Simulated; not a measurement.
**BAs with yttrium replacing B — gradients around a point defect**

Defect: yttrium replacing B, neutral cell, 54 atoms; a supercell of BAs (zinc blende type, F-43m) built from a COD entry, with the ions relaxed around the defect (PBE).

Space group F-43m (No. 216); a = 14.3310 Å.

| site | Wyckoff | site symmetry | x | y | z |
| --- | --- | --- | --- | --- | --- |
| Y | 4a | -43m | 0.0000 | 0.0000 | 0.0000 |
| B2 | 48h | ..m | 0.1692 | 0.0011 | 0.1692 |
| B5 | 16e | .3m | 0.3335 | 0.8335 | 0.1665 |
| B9 | 16e | .3m | 0.6666 | 0.6666 | 0.3334 |
| B15 | 24f | 2.mm | 0.5000 | 0.6665 | 0.5000 |
| As28 | 16e | .3m | 0.1014 | 0.8986 | 0.1014 |
| As29 | 24g | 2.mm | 0.2500 | 0.9184 | 0.2500 |
| As33 | 48h | ..m | 0.5832 | 0.7498 | 0.4168 |
| As41 | 16e | .3m | 0.4167 | 0.5833 | 0.4167 |
| As54 | 4c | -43m | 0.7500 | 0.2500 | 0.7500 |

One atom of each set is listed; the run and its k-mesh use a cell of 54 atoms with edges of 10.13, 10.13, 10.13 Å.

All values are calculated (DFT, r2SCAN, plane waves and PAW, scalar-relativistic, 500 eV cutoff, Γ-centred 2×2×2 k-points, Fermi–Dirac smearing 0.01 eV), not measured.

V_zz is the principal component of the electric field gradient with the largest magnitude, η = (V_xx − V_yy)/V_zz and C_Q = eQV_zz/h.

Moments used: Q(75As) = 311.0 mb; Q(11B) = 40.59 mb. A dash for C_Q marks nuclei without such a moment.

Task: List the sites by distance from the defect with their parameters.

Result: The run is not spin-polarised.

| site | atoms alike | distance (Å) | V_zz (10²¹ V/m²) | η | C_Q (MHz) |
| --- | --- | --- | --- | --- | --- |
| Y | 1 | 0.00 | 0.00 | – | – |
| As28 | 4 | 2.52 | -26.0 | 0.00 | -195 |
| B2 | 12 | 3.43 | -0.32 | 0.74 | -0.314 |
| As33 | 12 | 3.96 | -0.78 | 0.70 | -5.83 |
| B15 | 6 | 4.78 | -0.027 | 0.02 | -0.026 |
| As29 | 6 | 5.20 | 2.11 | 0.28 | 15.8 |
| B5 | 4 | 5.85 | -0.047 | 0.00 | -0.046 |
| As41 | 4 | 6.21 | -0.73 | 0.00 | -5.46 |

The nearest sites are listed, then the nearest (where missing) and the farthest of each element: 8 of 10 sites.

In the pure host every site is cubic and has no gradient, so all of these come from the defect and its images; values under about 0.05 can also be noise of the relaxation.

The impurity has 4 As at 2.52 Å.

The defect repeats with the cell of 54 atoms, so it feels its images. As29, B5 and As41 lie about as near to a second image as to the first, so V_zz and η there (zeros too) aren't those beside a lone defect. The relaxation keeps the site symmetry -43m of the start, so the impurity can't leave its site; a start off the site could end lower. The cell keeps the host's lattice, and with the defect in it the r2SCAN pressure is 7 GPa.

Cost: the run behind this (54 atoms in its input) took 63 s on 4 threads of Arm Neoverse V1, with a peak memory of 5.2 GiB. Command: `dft run input.yaml --threads 4 --pin off --max-ram 8192MiB --backend cpu --events-out ev --progress --plain --runs-dir out`. The machine was shared, so the time is rough. The program was a development build.
